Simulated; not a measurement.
Ti3Nb: from a trial structure to a relaxed crystal

Level of theory: DFT PBE, scalar-relativistic, plane waves, PAW. Cutoff 420 eV, Γ-centred k mesh, Gaussian smearing, no spin polarisation in the final step.

The start puts Ti3Nb on the BiF3 (D0_3) structure type (Fm-3m, No. 225), with Nb in place of Bi, Ti in place of F, at a guessed volume.

```yaml
crystal:
  lattice:
    - [0.00000, 3.34629, 3.34629]
    - [3.34629, 0.00000, 3.34629]
    - [3.34629, 3.34629, 0.00000]
  atoms:
    - { symbol: Ti, position: [0.50000, 0.50000, 0.50000] }
    - { symbol: Ti, position: [0.25000, 0.25000, 0.25000] }
    - { symbol: Ti, position: [0.75000, 0.75000, 0.75000] }
    - { symbol: Nb, position: [0.00000, 0.00000, 0.00000] }
```

Steps on the 4×4×4 mesh (4 atoms). 5 of 5 steps are shown, and the free energy counts from the last. Trial steps that were taken back and renewals of the plane-wave basis can be among the rows.

| step | ΔF (meV/atom) | V (Å³/atom) | P (GPa) |
| --- | --- | --- | --- |
| 1 | 41.0 | 18.74 | -8.26 |
| 2 | 28.1 | 16.13 | 8.61 |
| 3 | 0.1 | 17.36 | -0.80 |
| 4 | -0.2 | 17.24 | -0.03 |
| 5 | 0.0 | 17.24 | -0.02 |

A final relaxation ran on a 12×12×12 mesh. The relaxed crystal, Fm-3m (No. 225):

```
Ti Nb
1.0
     0.00000    3.26214    3.26214
     3.26214    0.00000    3.26214
     3.26214    3.26214    0.00000
Ti Nb
3 1
Direct
  0.50000 0.50000 0.50000
  0.25000 0.25000 0.25000
  0.75000 0.75000 0.75000
  0.00000 0.00000 0.00000
```

```json
{
 "Volume per atom": "17.36 Å³",
 "Density": "5.66 g/cm³",
 "Energy over the elements": "0.08 eV/atom",
 "Gap on the 12×12×12 mesh": "0 eV (a metal)"
}
```

The zero of energy is the elements' standard structures at the same level; no fitted shifts are applied.

The final run used a 12×12×12 mesh on its 4-atom cell and 0.10 eV smearing. The k mesh leaves about 4 meV/atom of noise in metals.

Symmetry constrained the relaxation, so the result can be a saddle point.

Cost: 3 runs of about 0.85 core-minutes in all, on Arm Neoverse V1 (shared hosts).